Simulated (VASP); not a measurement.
# CeTe: single point with r2SCAN+U

CeTe:

```xyz
2
Lattice="0.0000 3.1730 3.1730 3.1730 0.0000 3.1730 3.1730 3.1730 0.0000" Properties=species:S:1:pos:R:3 pbc="T T T"
Ce    3.1730    3.1730    3.1730
Te    0.0000    0.0000    0.0000
```

The cell comes from a database or a generator and needn't be the stable form of this composition.

| Item | Value |
| --- | --- |
| Program | VASP 6.6.1 |
| Task | single point |
| Functional | r2SCAN |
| Potentials or basis | VASP PAW PBE potentials, release 64 (Ce, Te) |
| Cutoff | 520 eV |
| k mesh | 5 × 5 × 5 |
| Occupations | gaussian, width 0.05 eV |
| Spin | collinear spin, twin_end start |
| Starting moments | [1.1, -0.02] μB |
| Fixed moment | 1 μB |
| Hubbard terms | Ce f U = 3.0 eV |

| Item | Value |
| --- | --- |
| Pressure | 0.9 GPa |
| Net moment | 1.00 μB per cell |
| Site moments | Ce +0.96; Te -0.03 μB |
| Valence electrons inside the program's atomic spheres | Ce 9.66; Te 3.57 |

Eigenvalues of the final occupation matrices:
| site | spin | trace | eigenvalues |
| --- | --- | --- | --- |
| site 1 f | 1 | 1.01 | 0.01 0.01 0.01 0.01 0.33 0.33 0.33 |
| site 1 f | 2 | 0.06 | 0.00 0.01 0.01 0.01 0.01 0.01 0.01 |

It took 90 s on 1 thread of Intel(R) Xeon(R) 6975P-C (Granite Rapids) (shared host), peak memory 0.28 GiB.

Caveat: the magnetic or orbital state may not be the lowest; the PAW data sets were made with another functional, which shifts forces and pressure a little; spin-orbit coupling is left out, which moves the levels of the heavy elements; the total moment is fixed, so each spin has its own Fermi level. The state reached can hang on the start; a lower one may exist.
